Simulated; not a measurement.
## Structures of Sb$_{3}$C: which is lowest?

Plane-wave DFT with scalar-relativistic PAW potentials, cutoff 420 eV, Γ-centred meshes chosen by cell and gap, Gaussian smearing with energies taken to zero width. Every cell was relaxed (cell and atoms) in a run of its own, within the symmetry of its start. Functional: PBE.

Relaxed structures (starts from databases or built by putting these elements on another compound's sites):
A. Pm-3m, 4 atoms in the computed cell, a = 4.827 Å; sites (symmetry × multiplicity) Sb 4/mm.m × 3, C m-3m × 1; start: built
B. P6_3/mmc, 8 atoms in the computed cell, a = 5.401 Å, c = 7.526 Å; sites (symmetry × multiplicity) Sb -6m2 × 2 + 3m. × 4, C -6m2 × 2; start: built
C. I4/mmm, 4 atoms in the computed cell, a = 4.203 Å, c = 10.260 Å; sites (symmetry × multiplicity) Sb -4m2 × 4 + 4/mmm × 2, C 4/mmm × 2; start: built

**Question.** Rank them by energy. Could pressure change the order?

**Answer.**
| structure | group | E − E(lowest) (meV/atom) | V (Å³/atom) | gap on mesh (eV) |
| --- | --- | --- | --- | --- |
| B | P6_3/mmc | 0.0 | 23.77 | 0.00 |
| A | Pm-3m | 115 | 28.12 | 0.00 |
| C | I4/mmm | 375 | 22.66 | 0.00 |

B is lowest, 115 meV/atom under A. C is denser by 1.11 Å³/atom, so pressure favours it: ΔE/ΔV, with ΔE in eV and 1 eV/Å³ = 160.2 GPa, gives about 54 GPa for equal enthalpy if both cells were rigid; at such pressures compression changes ΔV much, so this is a scale only. Other structures may lie lower than all of these, and vibrations aren't counted.

Spin-orbit coupling is left out, which matters for the bands of heavy elements.

Time and hardware: 3 timed runs behind this (PBE cell relaxation; inputs of 4 to 8 atoms) needed 84 s to 12 min of wall time each, on one thread of Arm Neoverse V1 (where recorded). Launch command: `dft run input.yaml --threads 1 --pin off --max-ram 2560MiB --backend cpu --events-out ev --progress --plain --runs-dir out`. Some hosts were shared with other jobs. The program was a development build.
